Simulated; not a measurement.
AlCl:

```
Al Cl
1.0
     0.00000    2.84863    2.84863
     2.84863    0.00000    2.84863
     2.84863    2.84863    0.00000
Al Cl
1 1
Direct
  0.50000 0.50000 0.50000
  0.00000 0.00000 0.00000
```

The cell was built by a generator and needn't be a form met in nature.

* Program: an electronic-structure code
* Task: relaxation of cell and atoms
* Functional: HSE03
* Potentials or basis: built-in PAW
* Cutoff: 420 eV (not typed: the program's choice for these potentials)
* k mesh: 4 × 4 × 4
* Occupations: fermi-dirac, width 0.05 eV
* Spin: no spin polarisation

At the start: volume 23.12 Å³/atom.

How do energy, volume and symmetry change on relaxing?

It ends after 6 steps and the volume is 28.76 Å³/atom (+24.4 %); space group Fm-3m (No. 225, to 0.05 Å).

The path:
```
step  energy change (eV)  largest force (eV/Å)  volume (Å³)
   1              0.0000                0.0000        46.23
   2             -0.1479                0.0000        52.12
   3             -0.1825                0.0000        59.79
   4             -0.1882                0.0000        57.84
   5             -0.1884                0.0000        57.53
   6             -0.1893                0.0000        57.53
```

Final structure:
```
Al Cl
1.0
     0.00000    3.06395    3.06395
     3.06395    0.00000    3.06395
     3.06395    3.06395    0.00000
Al Cl
1 1
Direct
  0.50000 0.50000 0.50000
  0.00000 0.00000 0.00000
```

Caveat: the k mesh is coarse (spacing up to 0.48 Å⁻¹), so the values aren't converged, least of all with exact exchange; the volume moved by over 15 %; the plane-wave basis is chosen anew once the cell has moved, so the energies of steps on either side of that aren't comparable; the PAW data sets come from PBE, with cores solved anew for the run's functional, which leaves a small shift of forces and pressure.

Timing: a run of the HSE03 cell relaxation behind this (2 atoms in its input) took 24 s of wall time on 2 threads of Arm Neoverse V1, with a peak memory of 0.57 GiB. The command was `dft run input.yaml --threads 2 --pin off --max-ram 5632MiB --backend cpu --events-out ev --progress --plain --runs-dir out`. The host was shared, and the program was a development build.
